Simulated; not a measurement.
The calculation used DFT PBE, scalar-relativistic, plane waves, PAW. All cells share a 420 eV cutoff and Γ-centred k meshes spaced at most about 0.3 Å⁻¹ (about 0.25 or finer for metals, 2π included). No spin polarisation.

These are static total energies at zero pressure.

**Question.** Which of these relaxed structures of Si4Ru is the lowest in energy?
A.

```xyz
10
Lattice="-3.6362 3.6362 2.9419 3.6362 -3.6362 2.9419 3.6362 3.6362 -2.9419" Properties=species:S:1:pos:R:3 pbc="T T T"
Si    3.6362   -2.3293    2.1034
Si    3.6362    1.3069   -0.6325
Si    2.3293    0.0000    3.5744
Si    3.6362    2.3293    2.1034
Si    1.3069    0.0000    0.8384
Si    0.0000    2.3293    2.3094
Si    1.3069    3.6362    0.6325
Si    5.9656    0.0000    0.8384
Ru    0.0000    0.0000    2.9419
Ru    3.6362    0.0000    1.4709
```

B.

```xyz
5
Lattice="-2.7542 2.7542 2.7542 2.7542 -2.7542 2.7542 2.7542 2.7542 -2.7542" Properties=species:S:1:pos:R:3 pbc="T T T"
Si    1.3771    1.3771    1.3771
Si   -1.3771    1.3771    1.3771
Si    1.3771    1.3771   -1.3771
Si    1.3771   -1.3771    1.3771
Ru    0.0000    0.0000    0.0000
```

C.

```xyz
5
Lattice="3.9056 0.0000 0.0000 0.0000 3.9056 0.0000 0.0000 0.0000 5.2206" Properties=species:S:1:pos:R:3 pbc="T T T"
Si    1.9528    0.0000    3.7766
Si    0.0000    1.9528    1.4440
Si    1.9528    0.0000    1.4440
Si    0.0000    1.9528    3.7766
Ru    0.0000    0.0000    0.0000
```

**Answer.** C. The next of these, A, lies 47 meV/atom higher. Forms: C P4/mmm; A I4_1/amd; B Im-3m. Counting Si atoms around Ru (those within 1.25 times the shortest such distance or 1.15 times the sum of covalent radii): C has Ru 8; A has Ru 8; B has Ru 8. C holds Si–Si pairs (shortest 2.33 Å); A holds Si–Si units of three or more atoms (shortest 2.50 Å) (bonds between like non-metal atoms; other contacts aren't counted). All come from invented guesses. The lowest form computed isn't among them: it has space group P4/mmm (No. 123), 15.6 Å³/atom and lies 95 meV/atom below the best shown.

Cells relaxed within their symmetry can be saddle points. Some structure types and database cells were kept out of the candidates from the start, so a known form may be missing.
